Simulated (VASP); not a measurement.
# PtSe₂: convergence, change of the density on joining parts

PtSe₂, P-3m1 (no. 164), 3 atoms in the cell. PBEsol, change of the density when parts are joined; PAW potentials Pt, Se (PBE set). VASP 6.6.1.

Wanted: electrons moved within 0.01 per cell; change half way within 0.002 e/Å³.

Parts: the Pt atoms and the rest.

The series start from Cutoff ENCUT (eV): 500; k mesh: 7 × 7 × 4; PREC: Accurate. Each series keeps the choices made before it, and each single choice may use up half of a tolerance. Times cover all steps of a run.

## Cutoff ENCUT (eV)

| Cutoff ENCUT (eV) | Electrons moved (per cell) | Change half way, largest deviation (e/Å³) | Time (s) |
|---|---|---|---|
| 300 | 0.838 | 0.0008 | 9.4 |
| 400 | 0.838 | 0.0004 | 11 |
| 500 | 0.838 | 0.0002 | 16 |
| 700 (reference) | 0.838 | 0.0000 | 23 |

Chosen: 300, the loosest value from which every tighter one stays within half of the tolerance.

## k mesh

| k mesh | Electrons moved (per cell) | Change half way, largest deviation (e/Å³) | Time (s) |
|---|---|---|---|
| 3 × 3 × 2 | 0.850 | 0.0028 | 7.6 |
| 5 × 5 × 3 | 0.839 | 0.0018 | 8.1 |
| 7 × 7 × 4 | 0.838 | 0.0009 | 9.4 |
| 9 × 9 × 6 | 0.847 | 0.0001 | 13 |
| 12 × 12 × 8 (reference) | 0.846 | 0.0000 | 19 |

Chosen: 9 × 9 × 6.

## PREC

| PREC | Electrons moved (per cell) | Change half way, largest deviation (e/Å³) | Time (s) |
|---|---|---|---|
| Accurate | 0.847 | 0.0000 | 13 |
| Normal | 0.847 | 0.0000 | 8.1 |
| Single | 0.849 | 0.0000 | 10 |

Chosen: Normal, the fastest of those that stay within half of the tolerance.

## All choices together

| Input | Electrons moved (per cell) | Change half way, largest deviation (e/Å³) | Time (s) |
|---|---|---|---|
| program defaults but ENCUT = 400, k points 0.5 per Å apart (naive) | 0.807 | 0.0029 | 4.0 |
| chosen settings | 0.847 | 0.0007 | 8.1 |
| reference settings throughout | 0.845 | 0.0000 | 58 |

The tolerance is met.

Values of the reference run: Change half way: 0.1163, -0.01534, -0.02287 e/Å³.

## The input

INCAR.step1:
```
PREC     = Normal         # precision mode
ENCUT    = 300            # plane-wave cutoff, eV
EDIFF    = 1E-6           # SCF threshold, eV
ISMEAR   = 0              # smearing method
SIGMA    = 0.02           # smearing width, eV
LASPH    = T              # aspherical terms in the spheres
LREAL    = F              # projectors in reciprocal space
ALGO     = Normal         # electronic algorithm
NELM     = 120            # most SCF steps
LWAVE    = F              # write WAVECAR
LCHARG   = T              # write CHGCAR
NBANDS   = 18             # bands
KPAR     = 4            
GGA      = PS             # functional
LMAXMIX  = 4              # l up to which the mixer works
```

INCAR.step2, as INCAR.step1 but for:
```
- SIGMA = 0.02
- NBANDS = 18
+ SIGMA = 0.05
```

KPOINTS:
```
Automatic mesh
0
Gamma
  9 9 6
  0 0 0
```

POSCAR.step1:
```
PtSe2
1.0
    3.7240000000      0.0000000000      0.0000000000
   -1.8620000000      3.2250786037      0.0000000000
    0.0000000000      0.0000000000      5.0620000000
Pt Se
1 2
Direct
    0.0000000000      0.0000000000      0.0000000000
    0.6666666667      0.3333333333      0.7500000000
    0.3333333333      0.6666666667      0.2500000000
```

POSCAR.step2:
```
Pt
1.0
    3.7240000000      0.0000000000      0.0000000000
   -1.8620000000      3.2250786037      0.0000000000
    0.0000000000      0.0000000000      5.0620000000
Pt
1
Direct
    0.0000000000      0.0000000000      0.0000000000
```

POSCAR.step3:
```
Se
1.0
    3.7240000000      0.0000000000      0.0000000000
   -1.8620000000      3.2250786037      0.0000000000
    0.0000000000      0.0000000000      5.0620000000
Se
2
Direct
    0.6666666667      0.3333333333      0.7500000000
    0.3333333333      0.6666666667      0.2500000000
```

Commands (each step's output is kept before the next begins):
```
cat potpaw_PBE.64/Pt/POTCAR potpaw_PBE.64/Se/POTCAR > POTCAR
cp INCAR.step1 INCAR
cp POSCAR.step1 POSCAR
mpirun -np 4 vasp_std > vasp.out
cat potpaw_PBE.64/Pt/POTCAR > POTCAR
rm WAVECAR CHGCAR CHG
cp INCAR.step2 INCAR
cp POSCAR.step2 POSCAR
mpirun -np 4 vasp_std > vasp.out
cat potpaw_PBE.64/Se/POTCAR > POTCAR
rm WAVECAR CHGCAR CHG
cp POSCAR.step3 POSCAR
mpirun -np 4 vasp_std > vasp.out
```

Limits: the parts are computed at the places that they have in the crystal, without relaxing.

The chosen input took VASP 6.6.1 8.1 s on 4 cores (Intel Xeon Platinum 8488C (Sapphire Rapids)), a shared host.

## An input that fails: ENCUT = 300 for the parts alone (steps 2 and 3), whose density grids then differ from the whole's

It ends without the result that was asked for.

Changes against the starting input:
```
(steps 2 and 3)
- ENCUT = 500
+ ENCUT = 300
```
